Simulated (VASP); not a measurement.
Here is a VASP 6.6.1 calculation.

File INCAR:

```
SYSTEM = Si6HO
ALGO     = Normal         ! electronic algorithm
EDIFF    = 1E-6           ! SCF threshold, eV
ENCUT    = 400            ! plane-wave cutoff, eV
GGA      = CA             ! functional
ISIF     = 2              ! what is computed and relaxed
ISMEAR   = 0              ! smearing method
LASPH    = .True.         ! aspherical terms in the spheres
LCHARG   = .True.         ! write CHGCAR
LELF     = .True.         ! ELF
LREAL    = .False.        ! projectors in reciprocal space
LVACPOTAV= .True.       
LVHAR    = .True.       
LWAVE    = .False.        ! write WAVECAR
NELM     = 60             ! most SCF steps
PREC     = Accurate       ! precision mode
SIGMA    = 0.02           ! smearing width, eV
```

Contents of KPOINTS:

```
k-points
0
Gamma
  8 8 1
  0 0 0
```

The input POSCAR:

```
Si6HO
1.0
    3.8400000000      0.0000000000      0.0000000000
   -1.9200000000      3.3255380000      0.0000000000
    0.0000000000      0.0000000000     34.4640000000
Si O H
12 2 2
Direct
    0.0163820000      0.9988090000      0.2602600000
    0.3510040000      0.6678730000      0.2828300000
    0.3454070000      0.6725160000      0.3513940000
    0.6799330000      0.3404630000      0.3745040000
    0.6711210000      0.3352680000      0.4429980000
    0.0040059000      0.0014930000      0.4658450000
    0.0022816000      0.9990580000      0.5340980000
    0.3354080000      0.6652700000      0.5569830000
    0.3372200000      0.6608770000      0.6254860000
    0.6707560000      0.3285490000      0.6485940000
    0.6846240000      0.3350530000      0.7172300000
    0.0191400000      0.0043876000      0.7397880000
    0.9975360000      0.0316880000      0.7886460000
    0.9654830000      0.9662450000      0.2114820000
    0.2052580000      0.0091501000      0.8026290000
    0.2132610000      0.0434410000      0.1972310000
```

Potentials or basis: VASP PAW LDA potentials, release 64 (Si, O, H).

The run is started by

```console
$ cat potpaw_LDA.64/Si/POTCAR potpaw_LDA.64/O/POTCAR potpaw_LDA.64/H/POTCAR > POTCAR
$ mpirun -np 1 vasp_std > vasp.out
```

Problem. What does it give for the band gap on the k mesh?

Solution. 0.59 eV, indirect (least direct gap 1.21 eV).

Problem. What does it give for the largest force?

Solution. 0.829 eV/Å.

Forces in eV/Å, atoms in the order of the input:
```
Si  -0.136 -0.059 -0.364
Si   0.013 -0.030  0.000
Si   0.061  0.043  0.024
Si  -0.055 -0.066 -0.030
Si   0.022  0.000 -0.050
Si   0.007  0.003 -0.030
Si   0.006 -0.003  0.040
Si   0.021  0.003  0.043
Si  -0.034  0.053  0.030
Si   0.045 -0.033 -0.006
Si   0.002  0.039 -0.027
Si  -0.137  0.030  0.416
O   -0.176 -0.012 -0.810
O   -0.040  0.031  0.675
H    0.277 -0.060  0.180
H    0.124  0.061 -0.089
```

 Expect the measured gap to be larger: semilocal functionals such as LDA lack the derivative discontinuity.

Cost: the VASP run behind this took 9 min of wall time on one MPI rank of AMD EPYC 9R45 (Zen 5). The host was shared with other jobs, which can slow a run.
